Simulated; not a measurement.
Computed with DFT PBE, scalar-relativistic, plane waves, PAW. All cells share a 420 eV cutoff and Γ-centred k meshes spaced about 0.3 Å⁻¹ or finer (0.25 for metals, 2π included). No spin polarisation.

All energies are static (0 K, no zero-point motion).

Compare these two cells of TiTe2As5, each relaxed at this level.

A.

```
CELL_PARAMETERS angstrom
1.84099 1.06290 16.09836
-1.84099 1.06290 16.09836
0.00000 -2.12579 16.09836
ATOMIC_POSITIONS crystal
Ti 0.00000 0.00000 0.00000
Te 0.63005 0.63005 0.63005
Te 0.36995 0.36995 0.36995
As 0.12792 0.12792 0.12792
As 0.50000 0.50000 0.50000
As 0.76416 0.76416 0.76416
As 0.87208 0.87208 0.87208
As 0.23584 0.23584 0.23584
```

B.

```
CELL_PARAMETERS angstrom
3.74084 0.00000 0.00000
-1.87042 3.23966 0.00000
0.00000 0.00000 33.43329
ATOMIC_POSITIONS crystal
Ti 0.33333 0.66667 0.28219
Ti 0.66667 0.33333 0.71781
Te 0.00000 0.00000 0.23002
Te 0.66667 0.33333 0.33419
Te 0.00000 0.00000 0.76998
Te 0.33333 0.66667 0.66582
As 0.00000 0.00000 0.57669
As 0.66667 0.33333 0.53700
As 0.00000 0.00000 0.42331
As 0.33333 0.66667 0.46300
As 0.00000 0.00000 0.90549
As 0.33333 0.66667 0.86553
As 0.00000 0.00000 0.09451
As 0.66667 0.33333 0.13447
As 0.33333 0.66667 0.01977
As 0.66667 0.33333 0.98023
```

Question: Which is lower in energy, and by how much?

Answer: B is lower, by 161 meV/atom. A has space group R-3m (No. 166), 23.6 Å³/atom and no gap on its mesh; B has space group P-3m1 (No. 164), 25.3 Å³/atom and no gap. Counting As or Te atoms around Ti (for each partner element, those within 1.25 times its shortest distance or 1.15 times the sum of covalent radii, where it is the nearest in units of that sum or under 1.3), A and B both have Ti 6. A and B both hold As–As nets. Both come from trial cells of a structure search.

Weakly bound directions are ill-defined at this level, which has no dispersion term (R-3m, P-3m1), and this can change margins and order among such cells. These runs have no spin–orbit coupling, which can matter for Te. Trial moments fell under 0.15 μB along the way in R-3m and P-3m1; another start might hold them. Cells relaxed within their symmetry can be saddle points.

The preference for B by 161 meV/atom probably comes from the arsenic, since both cells contain essentially the same octahedral TiTe2 layers. In B, every As plane pairs with a neighbour into a buckled double layer like those of grey arsenic, and the slabs between the tellurides are alternately two and three double layers thick. Each As atom thus keeps the threefold bonding and lone pair expected of a group 15 element. A instead places an odd number of As planes between successive TiTe2 layers, so they cannot all pair. The central plane sits midway between its neighbours, with stretched, weak contacts on both sides, much like arsenic without its Peierls distortion. The larger volume of B, 25.3 against 23.6 Å³/atom, fits the more open stacking of lone-pair-bearing double layers. B therefore looks like an intergrowth of TiTe2 and grey arsenic, but the comparison doesn't show whether it is stable against separating into those two phases.

Wall times with 8 to 16 atoms in the input, where recorded: PBE single point (2 runs), 1.9 to 3.1 min each; PBE cell relaxation (2 runs), 14 to 19 min each. They ran on one thread of Arm Neoverse V1. Launch command: `dft run input.yaml --threads 1 --pin off --max-ram 2560MiB --backend cpu --events-out ev --progress --plain --runs-dir out`. The times give a sense of scale, and aren't a controlled comparison. The hosts were shared, and the program was a development build.
